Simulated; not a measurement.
Input

```yaml
crystal:
  lattice:
    - [2.8871329072, 0.0, 0.0]
    - [-1.4435664536, 2.5003304417, 0.0]
    - [0.0, 0.0, 5.2711110743]
  atoms:
    - { symbol: Nb, position: [0.3333333333, 0.6666666667, 0.25] }
    - { symbol: Nb, position: [0.6666666667, 0.3333333333, 0.75] }
hamiltonian:
  xc: rpbe
  pseudopotentials:
    kind: paw
    paw:
      Nb: "pseudopotentials/Nb.paw"
basis:
  ecutwfc: 420
  fft_grid_basis: typed
kpoints:
  mp_grid: { grid: [20, 20, 10], shift: [0, 0, 0] }
magnetization:
  spin_polarized: false
scf:
  occupations: { method: fermi_dirac, width: 0.1 }
```

Output

```
Engine: dft, x86_64-unknown-linux-gnu
Pseudopotentials: kind: paw
Pseudopotential: Nb, paw, valence charge 13, recommended cutoff 420 eV (normal) 
Functional definition: RPBE
  parameter kappa = 0.804
  parameter beta = 0.06672455060314922
  exchange = rpbe_x(kappa = kappa, mu = beta*pi^2/3)
  correlation = pbe_c(beta = beta)
Crystal: 2 atoms, lattice volume = 38.051 Å³
Basis set: ecut = 420 eV, 737 PW (Γ)
Bands: 17, of which v1, the nominal top of the filled ones, is band 13 counted from 1 (12 counted from 0)
Symmetry: 24 space group operations
Space group: P63/mmc (ITA 194), of the structure as read, at distance tolerance 3.4e-5 Å
k-points: 264 of 4000
Non-local potential: Nb, projectors of the file, l = 0: 3, l = 1: 2, l = 2: 2, l = 3: 1
PAW form: soft (Blöchl's): semilocal exchange-correlation on the pseudo side does not see the compensation charge
PAW frozen core: Nb, regenerated for the run's functional, and the local potential with it (the file was generated under x = pbe(κ = 0.804, μ = 0.2195149727645171), c = pbe(β = 0.06672455060314922))
PAW one-centre angular grid: Nb, 590 points (default); XC on 64 Gauss nodes
Initial density: superposition of atomic densities (neutral atoms: chi_scale 0, normalization atom), corrected by the library's trained network
Initial wavefunctions: pseudopotential atomic-orbital guess
Functional: x = rpbe, c = pbe(β = 0.06672455060314922)
SCF iter   1: F=—  HF=-9117.834294 eV  |F-HF|=—  |Δ(HF+E_count)|=         —  Δρ=4.00e-3  dr2=4.82e-3  ethr=1.77e-3  ⟨swp⟩=5.0  Hψ=19815  notcnv=0
SCF iter   2: F=—  HF=-9117.834054 eV  |F-HF|=—  |Δ(HF+E_count)|=   2.39e-4  Δρ=2.44e-3  dr2=2.01e-3  ethr=1.85e-5  ⟨swp⟩=1.6  Hψ=7251  notcnv=0
SCF iter   3: F=—  HF=-9117.833690 eV  |F-HF|=—  |Δ(HF+E_count)|=   3.64e-4  Δρ=3.42e-4  dr2=2.72e-5  ethr=7.74e-6  ⟨swp⟩=2.0  Hψ=5829  notcnv=0
SCF iter   4: F=—  HF=-9117.833691 eV  |F-HF|=—  |Δ(HF+E_count)|=   1.23e-6  Δρ=8.88e-5  dr2=2.72e-6  ethr=1.04e-7  ⟨swp⟩=2.0  Hψ=7397  notcnv=0
SCF iter   5: F=—  HF=-9117.833691 eV  |F-HF|=—  |Δ(HF+E_count)|=   3.82e-7  Δρ=3.22e-5  dr2=2.68e-7  ethr=1.05e-8  ⟨swp⟩=2.1  Hψ=6838  notcnv=0
SCF iter   6: F=-9117.833691 eV  HF=-9117.833691 eV  |F-HF|=1.71e-10  |Δ(HF+E_count)|=   4.40e-8  Δρ=3.18e-6  dr2=3.19e-9  ethr=3.85e-10  ⟨swp⟩=2.0  Hψ=9016  notcnv=0
SCF 1 converged in 6 iterations: F = -9117.833691 eV  dr2 = 3.19e-9
SCF converged after 6 iterations
Free energy (F): -9117.833691 eV
Harris-Foulkes:  -9117.833691 eV  (|F-HF|=1.71e-10)
Internal energy: -9117.739210 eV  (E = F + TS)
E sigma→0 (E₀):  -9117.786450 eV
Entropy (-TS):   -0.094481 eV (-47.240 meV/atom)
Fermi energy:    17.111887 eV
--- Per-component energies (eV) ---
  E_band       = -161.335094
  E_kinetic    = 787.626647
  E_local      = -1460.919596  (includes V_loc(G=0)·N_el)
  E_nonlocal   = 237.985258
  E_hartree    = 456.179750
  E_xc         = -350.802943
  E_vxc        = -424.824729  (∫ρ·V_xc dr)
  E_paw        = -6159.940253  (= ΣΔE_a)
  E_vpaw       = -213.561197  (= ΣTr[D̂ρ^β])
  E_aug_tail   = 0.000013  (compensation charges beyond the density's cutoff)
  E_ewald      = -2627.696230
  E_core_change = -0.171857  (= ΣΔE_core)
  E_smearing   = -0.094481  (= −TS)
  E_closure    = 0.000000  (closes the sum)
  Σ components = -9117.833691   (vs F -9117.833691, Δ=0.00e0)
```

The run behind this (2 atoms in its input) took 1.3 s of wall time on 2 threads of AMD EPYC 9R45 (Zen 5). The host was shared, so the time is rough. The program was a development build.
